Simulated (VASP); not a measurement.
The system is NaHg.

```
CELL_PARAMETERS angstrom
3.94287 0.00000 0.00000
0.00000 3.94287 0.00000
0.00000 0.00000 3.61264
ATOMIC_POSITIONS crystal
Na 0.00000 0.00000 0.00000
Hg 0.50000 0.50000 0.00000
```

The cell was built by a generator and needn't be a form met in nature.

| Property | Result |
| --- | --- |
| Program | VASP 6.6.1 |
| Task | relaxation of cell and atoms |
| Functional | PBE |
| Potentials or basis | VASP PAW PBE potentials, release 64 (Na_sv_GW, Hg_sv_GW) |
| Cutoff | 600 eV |
| k mesh | 7 × 7 × 7 |
| Occupations | fermi-dirac, width 0.05 eV |
| Spin | no spin polarisation |

At the start: pressure 4.3 GPa; volume 28.08 Å³/atom.

Task: How do energy, volume and symmetry change on relaxing?

Result: Over 11 steps the energy falls by 165.0 meV/atom and the volume is 29.59 Å³/atom (+5.4 %); space group P4/mmm (No. 123, to 0.05 Å).

Step by step:
```
step  energy change (eV)  largest force (eV/Å)  pressure (GPa)  volume (Å³)
   1              0.0000                0.0000            4.25        56.16
   2             -0.2323                0.0000            0.61        62.29
   3             -0.2730                0.0000           -0.41        65.43
   4             -0.2510                0.0000           -1.78        71.78
   5             -0.2792                0.0000           -0.94        67.47
   6             -0.2792                0.0000           -0.93        67.24
   7             -0.2985                0.0000           -0.77        65.50
   8             -0.3232                0.0000           -0.42        62.09
   9             -0.3063                0.0000            0.93        55.28
  10             -0.3285                0.0000           -0.25        60.51
  11             -0.3299                0.0000           -0.03        59.19
```

Final structure:
```
Na Hg
1.0
     4.39677    0.00000    0.00000
     0.00000    4.39677    0.00000
     0.00000    0.00000    3.06179
Na Hg
1 1
Direct
  0.00000 0.00000 0.00000
  0.50000 0.50000 0.00000
```

The PBE cell relaxation behind this (2 atoms in its input) took 5 min (wall time) on one MPI rank of Intel Xeon Platinum 8375C (Ice Lake). Command: `mpirun -np 1 vasp_std > vasp.out`. The host was shared with other jobs.
